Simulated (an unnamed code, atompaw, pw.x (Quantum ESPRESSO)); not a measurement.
## Ta: does the PAW (atompaw) potential hold in the solid?

- Element: tantalum (Ta)
- Generator: atompaw 4.2.0.5
- Type: PAW
- Functional: LDA (PW92)
- Relativity: scalar-relativistic
- Frozen core: [Xe] 4f14
- Valence charge: 5
- Reference configuration: 5d3 6s2 6p0
- Partial waves: 6s (bound): rc 3.00 bohr; 6s channel at 2.5 Ry: rc 3.00 bohr; 6p (bound, empty): rc 3.00 bohr; 6p channel at 4.9 Ry: rc 3.00 bohr; 5d (bound): rc 3.00 bohr; 5d channel at 0.2 Ry: rc 3.00 bohr
- Local potential: bessel scheme, radius 2.70 bohr
- Core correction: smooth core density matched at 2.15 bohr
- Augmentation charge: sinc compensation charge, radius 2.25 bohr; PAW radius 3.00 bohr; waves and projectors: custom rrkj vanderbiltortho

Atomic tests: cutoffs needed: 10 Ry and 12 Ry (the cutoffs (Ry, on a coarse ladder) from which the occupation-weighted sum of valence levels, in a spherical-Bessel basis at the reference potential, stays within 10 and 1 mRy of its value at 400 Ry); ghost test: no extra level below or beside the all-electron valence levels (s, p, d, f tested) (spherical-Bessel basis up to 400 Ry, 20 bohr box); lowest eigenvalue of the overlap operator: 0.65 (s channel).

Crystal test: fcc Ta in pw.x 7.5, no spin, 14³ k-points, Fermi–Dirac smearing 0.01 Ry, cutoffs 40/400 Ry. The reference is all-electron LAPW (unnamed code) with the same functional, mesh and smearing; V0 and B0 come from Birch–Murnaghan fits to the pressures at five volumes. Errors are pseudo minus all-electron; Δ is the rms difference of the E(V) curves that follow from these fits, minima aligned, over ±6 % about the mean V0. Mesh and smearing are coarse, so the numbers serve the comparison and aren't converged zero-temperature values; the lattice is a test structure that the element need not adopt.

All-electron: a0 = 4.141 Å (V0 = 17.76 Å³/atom), B0 = 207.3 GPa.

Question: How far does the potential miss the all-electron equation of state?

Answer: mean pressure error (GPa): +3.95; a0 (Å): 4.166; a0 error (%): +0.59; B0 error (%): +5.1; Δ (meV/atom): 15.0. The largest radius (3.00 bohr) exceeds half the bond length (2.77 bohr), so the spheres overlap, which is one possible source of error among others. This is a poor potential for the solid.

| V (Å³/atom) | P all-electron (GPa) | P pseudo (GPa) |
| --- | --- | --- |
| 16.944 | 10.56 | 15.84 |
| 17.390 | 4.48 | 9.01 |
| 17.836 | -0.93 | 2.93 |
| 18.282 | -5.75 | -2.46 |
| 18.728 | -10.03 | -7.26 |

Question: At the middle volume, how do free energy and pressure move when the wave cutoff is lowered (ecutrho held at 400 Ry)?

Answer:

| cutoff (Ry) | shift of F (meV/atom) | shift of P (GPa) |
| --- | --- | --- |
| 18 | +8.4 | -0.25 |
| 24 | +3.6 | -0.02 |
| 32 | +0.6 | +0.03 |

The run at the middle volume (104 k-points, 8 iterations) took about 9.6 s on one core of a shared host (Intel(R) Xeon(R) Platinum 8375C CPU @ 2.90GHz, 128 threads, 992 GiB, load 53).
